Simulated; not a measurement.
**Calculated gradients around a point defect for Cu2O with Ag replacing Cu**

Defect: Ag replacing Cu, neutral cell, 24 atoms; a supercell of Cu2O (cuprite type, Pn-3m) built from an entry of the Crystallography Open Database (COD), with the ions relaxed around the defect (PBE).

```cif
data_Cu15AgO8
_symmetry_space_group_name_H-M 'R-3m:H'
_symmetry_Int_Tables_number 166
_cell_length_a 12.0491
_cell_length_b 12.0491
_cell_length_c 7.3785
_cell_angle_alpha 90.000
_cell_angle_beta 90.000
_cell_angle_gamma 120.000
loop_
_atom_site_label
_atom_site_type_symbol
_atom_site_symmetry_multiplicity
_atom_site_Wyckoff_symbol
_atom_site_fract_x
_atom_site_fract_y
_atom_site_fract_z
Ag Ag 3 a 0.0000 0.0000 0.0000
Cu2 Cu 9 e 0.6667 0.8333 0.3333
Cu5 Cu 18 h 0.9154 0.0846 0.3454
Cu6 Cu 18 f 0.2479 0.2479 0.0000
O17 O 6 c 0.0000 0.0000 0.7177
O18 O 18 h 0.6705 0.8353 0.0847
```

One atom of each set is listed; the run and its k-mesh use a cell of 24 atoms with edges of 7.38, 7.38, 7.38 Å.

The numbers come from a DFT calculation (r2SCAN, plane waves and PAW, scalar-relativistic, 500 eV cutoff, Γ-centred 3×3×3 k-points, Fermi–Dirac smearing 0.01 eV).

V_zz is the principal component of the electric field gradient with the largest magnitude, η = (V_xx − V_yy)/V_zz and C_Q = eQV_zz/h.

Moments used: Q(17O) = -25.58 mb; Q(63Cu) = -220.0 mb. A dash for C_Q marks nuclei without such a moment.

The last gradient column comes from a run on the pure host: its own cell of 6 atoms at the same lattice, r2SCAN, 8×8×8 k-points, ions relaxed with PBE. Small differences can come from the two k-meshes.

**Question.** What gradients do the nuclei at and around the defect feel?

**Answer.** The run is not spin-polarised.

| site | atoms alike | distance (Å) | to the next image (Å) | V_zz (10²¹ V/m²) | η | C_Q (MHz) | V_zz (η) in the pure host |
| --- | --- | --- | --- | --- | --- | --- | --- |
| Ag | 1 | 0.00 | 7.38 | -17.72 | 0.00 | – | Cu -7.84 (0.00) |
| O17 | 2 | 2.08 | 5.30 | -1.01 | 0.00 | 0.626 | 0.00 |
| Cu6 | 6 | 2.99 | 5.23 | -8.18 | 0.04 | 43.5 | -7.84 (0.00) |
| Cu5 | 6 | 3.10 | 5.14 | -8.44 | 0.09 | 44.9 | -7.84 (0.00) |
| O18 | 6 | 3.49 | 4.68 | -0.33 | 0.96 | 0.205 | 0.00 |
| Cu2 | 3 | 4.26 | 4.26 | -8.18 | 0.04 | 43.5 | -7.84 (0.00) |

Against the pure host, among the host's own atoms, the gradient tensor moves most on Cu5 at 3.10 Å, by 1.27 along its most changed direction (V_zz from -7.84 to -8.44); on Cu2, the farthest listed (4.26 Å), it moves by 0.55.

The impurity has 2 O at 2.08 Å, angle 180°.

The defect repeats with the cell of 24 atoms, so it feels its images. Cu2 lies about as near to a second image as to the first, so V_zz and η there (zeros too) aren't those beside a lone defect. The relaxation keeps the site symmetry -3m of the start, so the impurity can't leave its site, and an angle of 180° at it is imposed, not found; a start off the site could end lower. Semilocal functionals underestimate gradients at Cu(I) with two or three neighbours, in Cu₂O by a fifth to nearly a half. Without spin–orbit coupling (the program notes it for Ag) the gradients can shift by some per cent, and by up to a factor of two as the program warns. With a gap of 0.8 eV on this mesh, small gradients can still move by 0.1 × 10²¹ V/m² or more as the k-mesh gets denser. Where η is near 1 the sign of V_zz means little.

Of two timed runs behind this (inputs of 6 to 24 atoms), the shorter took 48 s of wall time and the longer 1.7 min, on one thread of Arm Neoverse N1 or Arm Neoverse V1. Launch command: `dft run input.yaml --threads 1 --pin off --max-ram 3072MiB --backend cpu --events-out ev --progress --plain --runs-dir out`. The machines were shared, and the program was a development build.
